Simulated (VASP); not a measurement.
DyTe:

```xyz
2
Lattice="0.0000 3.0460 3.0460 3.0460 0.0000 3.0460 3.0460 3.0460 0.0000" Properties=species:S:1:pos:R:3 pbc="T T T"
Dy    3.0460    3.0460    3.0460
Te    0.0000    0.0000    0.0000
```

The cell comes from a database or a generator and needn't be the stable form of this composition.

Base run:

- Program: VASP 6.6.1
- Functional: PBE
- Potentials or basis: VASP PAW PBE potentials, release 64 (Dy, Te)
- Cutoff: 520 eV
- k mesh: 5 × 5 × 5
- Occupations: gaussian, width 0.05 eV
- Spin: collinear spin, ferromagnetic start
- Starting moments: [5.0, 0.0] μB
- Fixed moment: 4 μB
- Hubbard terms: Dy f U = 5 eV

Its results: pressure 9.7 GPa; net moment 4.00 μB per cell; site moments Dy +4.02; Te -0.02 μB.

**Question.** The run is repeated on the same cell with these changes: fixed moment from 4 μB to none; further incar settings from ALGO = Normal; EDIFF = 1e-07 to ALGO = Normal; EDIFF = 1e-06; NBANDS = 24. What comes out?

**Answer.** Pressure 7.7 GPa; net moment 4.23 μB per cell; site moments Dy +4.18; Te -0.02 μB.

Caveats: the magnetic or orbital state may not be the lowest; the total moment is fixed, so each spin has its own Fermi level (some runs).

Time and hardware: of two timed runs behind this (PBE+U single point; inputs of 2 atoms), the shorter took 43 s of wall time and the longer 58 s, on one MPI rank of Intel Xeon Platinum 8488C (Sapphire Rapids). Launch command: `mpirun -np 1 vasp_std > vasp.out`. The hosts were shared, so the times are rough.
